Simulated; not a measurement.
## Ba started on a Si site in α-quartz SiO2, 72 atoms, charge +1

All numbers come from an electronic-structure code (PAW, plane waves, no spin–orbit coupling) at the single k point (¼, ¼, ¼) without its symmetry partners. The atoms were relaxed with PBEsol in a fixed cell; other functionals are single points on those atoms unless said otherwise. The valence top and gap of the host come from its small cell on a dense mesh, with the band extrema sought between the mesh points, lined up by the mean potential, PBEsol gap 5.72 eV, HSE06 gap 7.67 eV. The charge correction uses an assumed dielectric constant of 4.5.

Cell: a = 9.902 Å, b = 9.902 Å, c = 10.886 Å, α = 90.00°, β = 90.00°, γ = 120.00°.

Nearest atoms after relaxation, from the placed atom (for vacancies from the middle of the vacant sites): O at 2.16 Å, O at 2.16 Å, O at 2.47 Å, O at 2.49 Å, O at 3.00 Å, O at 3.00 Å, O at 3.15 Å, O at 3.16 Å.

Chemical potentials μ are those of reference phases of the elements at zero temperature by the same functional (the usual solids, diamond for C, grey Sn, and the molecules H2, N2, O2, F2, Cl2, Br2 and S8).

```csv
functional,E(defect) − E(host) − Σ nμ + q·E_VBM (eV),monopole (eV),alignment (eV),formation energy at E_F = VBM (eV),moment (μB),"wall time, shared host"
PBEsol,6.69,0.47,0.11,7.27,1.0,38 s on NVIDIA GB300 (relaxation)
HSE06,7.09,0.47,0.13,7.69,1.0 (absolute 3.0),53 s on NVIDIA GB300
```

HSE06 one-electron levels near the gap (the ten most localised at most), from the host's valence top, not corrected for the charge's images:

```
level (eV)  spin  filling  atoms sharing it  element of the atom with most weight
     -0.06    up     1.00              23.8                                spread
      0.17    up     1.00              23.8                                spread
      0.25    up     1.00              14.1                                     O
      0.36    up     1.00               4.9                                     O
      0.44  down     1.00               4.0                                     O
      0.59  down     1.00               3.1                                     O
      1.63  down     1.00               3.2                                     O
      2.65  down     0.00               2.7                                     O
      2.68    up     0.00               2.6                                     O
      2.86  down     0.00               2.9                                     O
```

PBEsol tends to spread a hole over several anions where a hybrid would trap it on one, and single points on PBEsol atoms lack that distortion.

All elements are taken at their own reference at once; growth conditions shift these energies, within the limits that competing phases set.

One k point and a cell of this size can leave errors of several tenths of an eV in such numbers.
